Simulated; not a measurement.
All numbers below come from DFT PBE, scalar-relativistic, plane waves, PAW. All cells share a 420 eV cutoff and Γ-centred k meshes spaced at most about 0.3 Å⁻¹ (about 0.25 or finer for metals, 2π included). No spin polarisation.

These are static total energies at zero pressure.

Two forms of RuRh₂ were relaxed alike.

A.

```yaml
crystal:
  lattice:
    - [2.70118, 0.00000, 0.00000]
    - [0.00000, 2.70118, 0.00000]
    - [0.00000, 0.00000, 6.15452]
  atoms:
    - { symbol: Ru, position: [0.00000, 0.00000, 0.00000] }
    - { symbol: Rh, position: [0.50000, 0.50000, 0.70218] }
    - { symbol: Rh, position: [0.50000, 0.50000, 0.29782] }
```

B.

```yaml
crystal:
  lattice:
    - [-1.89330, 1.89330, 3.46535]
    - [1.89330, -1.89330, 3.46535]
    - [1.89330, 1.89330, -3.46535]
  atoms:
    - { symbol: Ru, position: [0.00000, 0.00000, 0.00000] }
    - { symbol: Rh, position: [0.75000, 0.25000, 0.50000] }
    - { symbol: Rh, position: [0.25000, 0.75000, 0.50000] }
```

Task: Which form is favoured at zero pressure, and by what margin per atom?

Result: A is lower, by 0.37 eV/atom. A has space group P4/mmm (No. 123), 15.0 Å³/atom and no gap on its mesh; B has space group I4/mmm (No. 139), 16.6 Å³/atom and no gap. Counting all near atoms (those within 1.25 times the shortest distance at each site), A has Ru 12, Rh 9 and B has Ru 8, Rh 8. The denser one is the lower, and pressure would at first widen the difference. Even the lower one lies +0.24 eV/atom against the reference forms of the elements (uncorrected), so neither is stable at this level. Both come from invented guesses.

Cells relaxed within their symmetry can be saddle points.
